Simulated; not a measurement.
The calculation used DFT PBE, scalar-relativistic, plane waves, PAW. All cells share a 420 eV cutoff and Γ-centred k meshes spaced at most about 0.3 Å⁻¹ (about 0.25 or finer for metals, 2π included). No spin polarisation.

Each guess is relaxed in cell and atoms at zero pressure, on a coarse mesh first where it starts far from rest and then on a converged one. The steps can't lower the symmetry of the start, but it can rise. Energies are static (0 K, no zero-point motion).

Two unrelaxed guesses for Sc2AlAs3:

A.

```
Sc Al As
1.0
     5.22775    0.00000    0.00000
    -2.61387    4.52736    0.00000
     0.00000    0.00000    6.32572
Sc Al As
2 1 3
Direct
  0.33333 0.66667 0.00000
  0.66667 0.33333 0.00000
  0.00000 0.00000 0.00000
  0.33333 0.66667 0.50000
  0.66667 0.33333 0.50000
  0.00000 0.00000 0.50000
```

B.

```
Sc Al As
1.0
     4.07274    0.00000    0.00000
    -2.03637    3.52710    0.00000
     0.00000    0.00000    9.61235
Sc Al As
2 1 3
Cartesian
  2.0364 1.1757 1.9626
  2.0364 1.1757 7.6497
  0.0000 2.3514 0.0000
  -1.0358 2.9494 4.8062
  0.0000 1.1553 4.8062
  1.0359 2.9494 4.8062
```

Problem. Do they relax into the same structure? If not, which is lower?

Solution. No. B ends lower, by 59 meV/atom. A: P6/mmm at 25.0 Å³/atom → P6/mmm at 21.6 Å³/atom; B: P-6m2 at 23.0 Å³/atom → P-6m2 at 23.4 Å³/atom. Counting As atoms around Al and Sc (those within 1.25 times the shortest such distance or 1.15 times the sum of covalent radii, 1.27 where that leaves under three; the shortest distance is added where it exceeds 1.18 times the sum of covalent radii), the end of A has Sc 2, Al 2 and the end of B has Sc 6, Al 6 from 3.3 Å. End of A. Conventional cell: a = 5.241 Å, c = 5.447 Å. Sc is surrounded by 2 As at 2.72 Å, 3 Al at 3.03 Å and 3 Sc at 3.03 Å; Al has 2 As at 2.72 Å and 6 Sc at 3.03 Å; around As on a site of symmetry -6m2 lie 2 Sc at 2.72 Å and 6 As at 3.03 Å; 1 more site not described. End of B. Conventional cell: a = 5.280 Å, c = 5.826 Å. Sc is surrounded by 2 Sc at 2.85–2.97 Å, 6 As at 3.00 Å and 3 Al at 3.39 Å; around Al lie 6 As at 3.28 Å and 6 Sc at 3.39 Å; As has 4 As at 2.62–2.66 Å, 4 Sc at 3.00 Å and 2 Al at 3.28 Å.

Ends held by symmetry can be saddle points. Neither end is the lowest form computed: that has space group P-4m2 (No. 115) and lies 0.76 eV/atom below the better end. Some types were kept out of the candidates beforehand, so the set may lack a known form.
